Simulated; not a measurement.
4 guesses for Sn₄Te and where they end

Method: DFT PBE, scalar-relativistic, plane waves, PAW. Settings: cutoff 420 eV, Γ-centred meshes spaced at most about 0.3 Å⁻¹, and about 0.25 Å⁻¹ or finer for metals (2π included), Gaussian smearing. No spin polarisation in the final relaxations.

Each guess was relaxed in cell and atoms at zero pressure, within the symmetry of its start. Temperature and zero-point effects are left out. Coordination counts Sn atoms around Te (those within 1.25 times the shortest such distance or 1.15 times the sum of covalent radii; the shortest distance is added where it is long for a bond).

| guess | made from | start group | V start (Å³/atom) | end group | V end (Å³/atom) | coordination at the end | gap on mesh (eV) | E over the lowest end (meV/atom) |
| --- | --- | --- | --- | --- | --- | --- | --- | --- |
| 1 | Fe4N type | Pm-3m | 26.2 | Pm-3m | 39.9 | Te 6 | 0 | 391 |
| 2 | random cell | P6/mmm | 31.1 | P6/mmm | 43.2 | Te 8 | 0 | 301 |
| 3 | random cell | P4/mmm | 34.6 | P4/mmm | 37.8 | Te 8 from 3.3 Å | 0 | 0 |
| 4 | random cell | R3m | 29.7 | ? | ? | ? | ? | ? |

Guess 4 as it starts:

```cif
data_structure
_symmetry_space_group_name_H-M 'R3m:H'
_symmetry_Int_Tables_number 160
_cell_length_a 6.7580
_cell_length_b 6.7580
_cell_length_c 11.2690
_cell_angle_alpha 90.000
_cell_angle_beta 90.000
_cell_angle_gamma 120.000
_cell_volume 445.71
loop_
_atom_site_label
_atom_site_type_symbol
_atom_site_symmetry_multiplicity
_atom_site_Wyckoff_symbol
_atom_site_fract_x
_atom_site_fract_y
_atom_site_fract_z
_atom_site_occupancy
Sn1 Sn 3 a 0.33333 0.66667 0.27815 1
Sn2 Sn 9 b 0.53292 0.46708 0.08247 1
Te1 Te 3 a 0.33333 0.66667 0.60042 1
```

Task: Predict the end of this guess and its energy over the lowest end.

Result: It ends in space group R3m (No. 160), with a = 7.596 Å, c = 12.681 Å, 42.2 Å³/atom and no gap. It lies 9 meV/atom over the lowest end, above guess 3 and below guess 2. Counting Sn atoms around Te, this end has Te 3 and the lowest (guess 3) has Te 8 from 3.3 Å.

```cif
data_structure
_symmetry_space_group_name_H-M 'R3m:H'
_symmetry_Int_Tables_number 160
_cell_length_a 7.5958
_cell_length_b 7.5958
_cell_length_c 12.6809
_cell_angle_alpha 90.000
_cell_angle_beta 90.000
_cell_angle_gamma 120.000
_cell_volume 633.62
loop_
_atom_site_label
_atom_site_type_symbol
_atom_site_symmetry_multiplicity
_atom_site_Wyckoff_symbol
_atom_site_fract_x
_atom_site_fract_y
_atom_site_fract_z
_atom_site_occupancy
Sn1 Sn 3 a 0.33333 0.66667 0.22923 1
Sn2 Sn 9 b 0.52437 0.47563 0.09594 1
Te1 Te 3 a 0.33333 0.66667 0.60893 1
```

Formation energies are uncorrected and refer to the elements' standard structures at the same level. The references include grey tin.

Task: Is the lowest end bound against the elements?

Result: No: its formation energy is +0.23 eV/atom. It can't be a ground state, since the elements alone are lower.

The k mesh leaves some 4 meV/atom of noise in the energy of each metallic cell. These runs have no spin–orbit coupling, which can matter for Te. A magnetic state wasn't ruled out in cells without spin, among them P6/mmm. The reference form of Te is held partly by dispersion forces, which this level lacks. Cells relaxed within their symmetry can be saddle points. A lower structure may well exist outside this small set. Some structure types and database cells were kept out of the candidates from the start, so a known form may be missing.

None of the four ends is bound against the elements, which fits the known Sn–Te system, where rocksalt SnTe is the only established compound. Against SnTe plus tin, Sn₄Te would fare worse still. Te can take up the electrons of only part of the tin, so the rest must rely on Sn–Sn bonding, and the absence of a gap in every end agrees with this.

Energy follows neither Te coordination nor volume. The Fe4N type is highest, probably because its octahedral hole suits a small interstitial atom: Te forces the tin framework apart, weakening Sn–Sn bonding, while its own contacts stay short. The two low ends differ sharply around Te, with three neighbours in R3m and eight long, individually weak contacts in P4/mmm. Their near-degeneracy suggests that directional Sn–Te p bonding and more delocalised, metallic bonding are closely balanced at this composition. The 9 meV/atom between them is too small to establish a firm preference for either motif.

Timing: 4 of the runs behind this (PBE cell relaxation; inputs of 5 atoms) took 45 s to 5.3 min of wall time each, on one thread of Arm Neoverse V1. Launch command: `dft run input.yaml --threads 1 --pin off --max-ram 2560MiB --backend cpu --events-out ev --progress --plain --runs-dir out`. The hosts were shared, so the times are rough. The program was a development build.
